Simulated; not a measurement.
All numbers below come from an electronic-structure code, DFT PBE, scalar-relativistic, plane waves, PAW. All cells share a 420 eV cutoff and Γ-centred k meshes spaced at most about 0.3 Å⁻¹ (about 0.25 or finer for metals, 2π included). No spin polarisation.

Formation energies are uncorrected and refer to the elements' standard structures at the same level.

All energies are static (0 K, no zero-point motion). Larger cells and other orderings weren't all tried, so the list isn't exhaustive. No dispersion correction is applied, so the spacing and binding between layers, chains or molecules are poorly described. These runs have no spin–orbit coupling, which can matter for Hf. Kohn–Sham gaps at this level usually fall short of measured ones. The reference form of Se is held partly by dispersion forces, which this level lacks.

A search for HfIn₂Se₅ gave 4 distinct relaxed structures. Coordination counts Se atoms around Hf and In (those within 1.25 times the shortest such distance or 1.15 times the sum of covalent radii; a plus sign parts nearer from farther groups). Cells relaxed within their symmetry can be saddle points.

Q: What is the best candidate for HfIn₂Se₅?

A: The one with space group P3m1 (No. 156), reached from: a cell proposed by chemical analogy. It has a = 3.967 Å, c = 17.759 Å, 30.3 Å³/atom, a gap of 0.75 eV on the mesh. Around Hf lie 6 Se at 2.73–2.74 Å; In on its first site has 4 Se at 2.54–2.64 Å; In on its second site has 3 Se at 2.68 Å and 3 Se at 2.86 Å; Se on its first site has 3 In at 2.64 Å; 4 more sites not described. Its energy over the elements is −0.794 eV/atom. Whether it is stable depends on the other phases of the system, which aren't compared here. An observed structure of this formula, if there is one, may be missing.

```
CELL_PARAMETERS angstrom
3.96679 0.00000 0.00000
-1.98339 3.43534 0.00000
0.00000 0.00000 17.75903
ATOMIC_POSITIONS crystal
Hf 0.00000 0.00000 0.00023
In 0.66667 0.33333 0.62087
In 0.33333 0.66667 0.38112
Se 0.00000 0.00000 0.69478
Se 0.66667 0.33333 0.47756
Se 0.00000 0.00000 0.30306
Se 0.33333 0.66667 0.08344
Se 0.66667 0.33333 0.91594
```

Q: How much higher is the R-3m structure with 29.5 Å³/atom and coordination Hf 6, In 3+3 (reached from: Li5NCl2 type (R-3m))?

A: 6 meV/atom. Its gap on the mesh is 0.23 eV.

Q: How much higher is the Cmcm structure with 30.4 Å³/atom and coordination Hf 4+2, In 5 (reached from: a cell proposed by chemical analogy)?

A: 120 meV/atom. It has no gap on its mesh.
